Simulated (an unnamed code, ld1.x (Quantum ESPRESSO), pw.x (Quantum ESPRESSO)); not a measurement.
## osmium (sc): variants of one TM potential in the solid

| Property | Result |
| --- | --- |
| Element | Os |
| Generator | ld1.x (Quantum ESPRESSO) 7.5 |
| Type | norm-conserving Troullier–Martins (Kleinman–Bylander form) |
| Functional | PBE |
| Relativity | scalar-relativistic |
| Frozen core | [Xe] 4f14 |
| Valence charge | 8 |
| Reference configuration | 5d6 6s2 6p0 |
| Partial waves | 6p (bound, empty): rc 2.80 bohr; 5d (bound): rc 2.50 bohr; 6s (bound): rc 2.30 bohr |
| Local potential | the s channel |
| Core correction | none |

Crystal test: sc Os in pw.x 7.5, no spin, 13³ k-points, Fermi–Dirac smearing 0.01 Ry, cutoffs set for each file from its atomic test. The reference is all-electron LAPW (unnamed code) with the same functional, mesh and smearing; V0 and B0 come from Birch–Murnaghan fits to the pressures at five volumes. Errors are pseudo minus all-electron; Δ is the rms difference of the E(V) curves that follow from these fits, minima aligned, over ±6 % about the mean V0. Mesh and smearing are coarse, so the numbers serve the comparison and aren't converged zero-temperature values; the lattice is a test structure that the element need not adopt.

All-electron: a0 = 2.558 Å (V0 = 16.75 Å³/atom), B0 = 267.5 GPa.

Base: The largest radius (2.80 bohr) exceeds half the bond length (2.42 bohr), so the spheres overlap, which is one possible source of error among others. This is a poor potential for the solid.

A dash in a converged row means that the minimum lies outside the volumes sampled.

```tsv
change	cutoffs (Ry)	pw.x	a0 (Å)	a0 error (%)	B0 error (%)	Δ (meV/atom)	mean pressure error (GPa)
base	45/180	converged	2.595	+1.42	-3.5	41.6	+12.18
local potential the p channel	45/180	converged	–	–	–	–	+38.44
wave 5d (bound): rc 2.50 bohr becomes 5d (bound): rc 3.56 bohr	40/160	converged	2.593	+1.36	-4.2	39.6	+11.52
wave 6s (bound): rc 2.30 bohr becomes 6s (bound): rc 1.90 bohr	75/300	converged	2.585	+1.03	-3.0	30.1	+8.63
wave 6p (bound): rc 2.80 bohr becomes 6p (bound): rc 2.30 bohr	45/180	converged	2.598	+1.53	-3.0	45.1	+13.30
type PAW; waves now 6s (bound): rcut 2.00, rcutus 2.30 bohr; 6s channel at 2.15 Ry: rcut 2.00, rcutus 2.30 bohr; 6p (bound): rcut 2.45, rcutus 2.80 bohr; 6p channel at 0.5 Ry: rcut 2.45, rcutus 2.80 bohr; 5d (bound): rcut 2.15, rcutus 2.50 bohr; 5d channel at 3.3 Ry: rcut 2.15, rcutus 2.50 bohr; local potential all-electron potential smoothed inside 2.05 bohr (lloc = -1); augmentation BESSEL, radius 2.10 bohr	40/320	failed: no self-consistency to 1e-9 Ry within 70 iterations	–	–	–	–	–
```

Timing: 6 of the runs behind this took 1.6 to 1.9 s of wall time each (median 1.9 s), on one thread of Arm Neoverse V1. The hosts were shared with other jobs.
